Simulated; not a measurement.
An input:

```yaml
crystal:
  lattice:
    - [3.1466187444, 0.0, 0.0]
    - [0.0, 3.1466187444, 0.0]
    - [0.0, 0.0, 3.1466187444]
  atoms:
    - { symbol: Sn, position: [0.0, 0.0, 0.0] }
hamiltonian:
  xc: revpbe
  pseudopotentials:
    kind: paw
    paw:
      Sn: "pseudopotentials/Sn.paw"
basis:
  ecutwfc: 420
  fft_grid_basis: typed
kpoints:
  mp_grid: { grid: [11, 11, 11], shift: [0, 0, 0] }
magnetization:
  spin_polarized: false
scf:
  occupations: { method: fermi_dirac, width: 0.1 }
  lower_state_search: "off"
output:
  stress: true
```

Output

```
Engine: dft, aarch64-unknown-linux-gnu
Pseudopotentials: kind: paw
Pseudopotential: Sn, paw, valence charge 14, recommended cutoff 420 eV (normal) 
Functional definition: revPBE
  parameter kappa = 1.245
  parameter beta = 0.06672455060314922
  exchange = pbe_x(kappa = kappa, mu = beta*pi^2/3)
  correlation = pbe_c(beta = beta)
Crystal: 1 atoms, lattice volume = 31.155 Å³
Basis set: ecut = 420 eV, 619 PW (Γ)
Bands: 11, of which v1, the nominal top of the filled ones, is band 7 counted from 1 (6 counted from 0)
Symmetry: 48 space group operations
Space group: Pm-3m (ITA 221), of the structure as read, at distance tolerance 3.1e-5 Å
k-points: 56 of 1331
Non-local potential: Sn, projectors of the file, l = 0: 2, l = 1: 2, l = 2: 2, l = 3: 2
PAW form: soft (Blöchl's): semilocal exchange-correlation on the pseudo side does not see the compensation charge
PAW frozen core: Sn, regenerated for the run's functional, and the local potential with it (the file was generated under x = pbe(κ = 0.804, μ = 0.2195149727645171), c = pbe(β = 0.06672455060314922))
PAW one-centre angular grid: Sn, 590 points (default); XC on 64 Gauss nodes
Initial density: superposition of atomic densities (neutral atoms: chi_scale 0, normalization atom), corrected by the library's trained network
Initial wavefunctions: pseudopotential atomic-orbital guess
Functional: x = revpbe(κ = 1.245, μ = 0.2195149727645171), c = pbe(β = 0.06672455060314922)
SCF iter   1: F=—  HF=-6030.221437 eV  |F-HF|=—  |Δ(HF+E_count)|=         —  Δρ=2.05e-3  dr2=7.78e-4  ethr=1.77e-3  ⟨swp⟩=5.1  Hψ=3717  notcnv=0
SCF iter   2: F=—  HF=-6030.220661 eV  |F-HF|=—  |Δ(HF+E_count)|=   7.75e-4  Δρ=8.45e-4  dr2=1.93e-4  ethr=5.56e-6  ⟨swp⟩=2.0  Hψ=1396  notcnv=0
SCF iter   3: F=—  HF=-6030.220679 eV  |F-HF|=—  |Δ(HF+E_count)|=   1.71e-5  Δρ=3.06e-4  dr2=2.23e-5  ethr=1.38e-6  ⟨swp⟩=1.0  Hψ=612  notcnv=0
SCF iter   4: F=—  HF=-6030.220682 eV  |F-HF|=—  |Δ(HF+E_count)|=   3.19e-6  Δρ=3.18e-5  dr2=2.29e-7  ethr=1.60e-7  ⟨swp⟩=2.2  Hψ=1002  notcnv=0
iter 5 did not close the SCF: its close was put off for the readings that it lacked (scf_convergence_deferred on its scf_iter line)
SCF iter   5: F=-6030.220682 eV  HF=-6030.220682 eV  |F-HF|=2.84e-8  |Δ(HF+E_count)|=   2.90e-7  Δρ=9.90e-6  dr2=2.26e-8  ethr=1.64e-9  ⟨swp⟩=2.0  Hψ=1001  notcnv=0
SCF iter   6: F=-6030.220682 eV  HF=-6030.220682 eV  |F-HF|=4.77e-10  |Δ(HF+E_count)|=   1.45e-8  Δρ=1.34e-6  dr2=3.39e-10  ethr=1.62e-10  ⟨swp⟩=2.0  Hψ=1952  notcnv=0
SCF 1 converged in 6 iterations: F = -6030.220682 eV  dr2 = 3.39e-10
SCF converged after 6 iterations
Free energy (F): -6030.220682 eV
Harris-Foulkes:  -6030.220682 eV  (|F-HF|=4.77e-10)
Internal energy: -6030.196399 eV  (E = F + TS)
E sigma→0 (E₀):  -6030.208540 eV
Entropy (-TS):   -0.024283 eV (-24.283 meV/atom)
Fermi energy:    8.725658 eV
--- Per-component energies (eV) ---
  E_band       = -107.057272
  E_kinetic    = 185.158179
  E_local      = -961.867392  (includes V_loc(G=0)·N_el)
  E_nonlocal   = -32.963139
  E_hartree    = 576.051998
  E_xc         = -382.378613
  E_vxc        = -94.677516  (∫ρ·V_xc dr)
  E_paw        = -4141.772612  (= ΣΔE_a)
  E_vpaw       = -354.812179  (= ΣTr[D̂ρ^β])
  E_aug_tail   = -0.000000  (compensation charges beyond the density's cutoff)
  E_ewald      = -1272.443836
  E_core_change = 0.019018  (= ΣΔE_core)
  E_smearing   = -0.024283  (= −TS)
  E_closure    = 0.000000  (closes the sum)
  Σ components = -6030.220682   (vs F -6030.220682, Δ=0.00e0)
--- Stress (GPa, compression-positive) ---
       -1.211660       0.000000       0.000000
        0.000000      -1.211660       0.000000
        0.000000       0.000000      -1.211660
  P = ⅓ Tr σ = -1.2117 GPa (-12.117 kbar)
```

The revPBE equation of state behind this took 0.65 s of wall time on 2 threads (processor not recorded). The program was a development build.
